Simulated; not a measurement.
The calculation used DFT PBE, scalar-relativistic, plane waves, PAW. Settings: cutoff 420 eV, Γ-centred meshes spaced at most about 0.3 Å⁻¹, and about 0.25 Å⁻¹ or finer for metals (2π included), Gaussian smearing. Collinear spin in cells that started with moments and kept them past the coarse steps, no spin elsewhere.

Temperature and zero-point effects are left out. All come from trial cells, and lower structures may exist.

Problem. Order these relaxed structures of Mg2NiSe3 by energy, lowest first, with the energy over the lowest of them.
A.

```
CELL_PARAMETERS angstrom
-1.90367 1.90367 7.88728
1.90367 -1.90367 7.88728
1.90367 1.90367 -7.88728
ATOMIC_POSITIONS crystal
Mg 0.66564 0.66564 0.00000
Mg 0.33436 0.33436 0.00000
Ni 0.00000 0.00000 0.00000
Se 0.50000 0.50000 0.00000
Se 0.84310 0.84310 0.00000
Se 0.15690 0.15690 0.00000
```

B.

```
CELL_PARAMETERS angstrom
3.83319 0.00000 0.00000
-1.91660 3.31964 0.00000
0.00000 0.00000 18.11139
ATOMIC_POSITIONS crystal
Mg 0.00000 0.00000 0.08946
Mg 0.00000 0.00000 0.73157
Mg 0.00000 0.00000 0.26843
Mg 0.00000 0.00000 0.91054
Ni 0.00000 0.00000 0.42707
Ni 0.00000 0.00000 0.57293
Se 0.33333 0.66667 0.17908
Se 0.33333 0.66667 0.50000
Se 0.33333 0.66667 0.82092
Se 0.66667 0.33333 0.35923
Se 0.66667 0.33333 0.64077
Se 0.66667 0.33333 0.00000
```

Solution. B (0 meV/atom), A (66 meV/atom). Forms: B Mg and Ni ordered on nickel arsenide sites, P-6m2, moments up to 0.8 μB; A Mg and Ni ordered on rock salt sites, I4/mmm, no spin. Counting Se atoms around Mg and Ni (those within 1.25 times the shortest such distance or 1.15 times the sum of covalent radii, 1.27 where that leaves under three): B has Mg 6, Ni 6; A has Mg 6, Ni 6.

No Hubbard U is applied to the 3d shell of Ni. Another magnetic order may lie lower. Trial moments died out on the coarse mesh in I4/mmm; another magnetic start might hold. Cells relaxed within their symmetry can be saddle points. Some types were kept out of the candidates beforehand, so the set may lack a known form.

Wall-clock times, where recorded: PBE single point (6 atoms), 49 s; PBE cell relaxation (2 runs, 6 to 12 atoms), 6.2 to 17 min each. They ran on one thread of Arm Neoverse V2. Launch command: `dft run input.yaml --threads 1 --pin off --max-ram 2560MiB --backend cpu --events-out ev --progress --plain --runs-dir out`. This isn't a like-for-like benchmark. The hosts were shared, and the program was a development build.
